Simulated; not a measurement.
# An added Li started as a split pair with a Br atom in cubic perovskite CsSnBr3, 41 atoms, charge +1

All numbers come from an electronic-structure code (PAW, plane waves, no spin–orbit coupling) at the single k point (¼, ¼, ¼) without its symmetry partners. The atoms were relaxed with PBEsol in a fixed cell; other functionals are single points on those atoms unless said otherwise. The valence top and gap of the host come from its small cell on a dense mesh, with the band extrema sought between the mesh points, lined up by the mean potential, PBEsol gap 0.17 eV, HSE06 gap 0.65 eV. The charge correction uses an assumed dielectric constant of 30.

Cell: a = 11.500 Å, b = 11.500 Å, c = 11.500 Å, α = 90.00°, β = 90.00°, γ = 90.00°.

Nearest atoms after relaxation, from the placed atom (for vacancies from the middle of the vacant sites): Br at 2.48 Å, Br at 2.53 Å, Br at 2.55 Å, Br at 2.71 Å, Sn at 3.17 Å, Cs at 3.52 Å.

Chemical potentials μ are those of reference phases of the elements at zero temperature by the same functional (the usual solids, diamond for C, grey Sn, and the molecules H2, N2, O2, F2, Cl2, Br2 and S8).

```tsv
functional	E(defect) − E(host) − Σ nμ + q·E_VBM (eV)	monopole (eV)	alignment (eV)	formation energy at E_F = VBM (eV)	moment (μB)	wall time, shared host
PBEsol	-0.72	0.06	-0.07	-0.73	0 (no spin)	20 s on NVIDIA GB300 (relaxation)
```

(1) Estimate the formation energy and moment that HSE06 gives on these atoms.

(2) How does the monopole term follow by hand for this cubic cell?

All elements are taken at their own reference at once; growth conditions shift these energies, within the limits that competing phases set.

The ideal cubic host may itself distort, and that gain is in these energies.

One k point and a cell of this size can leave errors of several tenths of an eV in such numbers.

Results:

(1) -0.84 eV at E_F = VBM (-0.83 eV before the monopole term 0.06 eV and the alignment -0.07 eV), moment 0 (no spin).

(2) q²·α·e²/(4πε₀)/(2εL) with the Madelung constant α = 2.837 and e²/4πε₀ = 14.40 eV·Å: 1 × 2.837 × 14.40 / (2 × 30 × 11.500) = 0.06 eV.
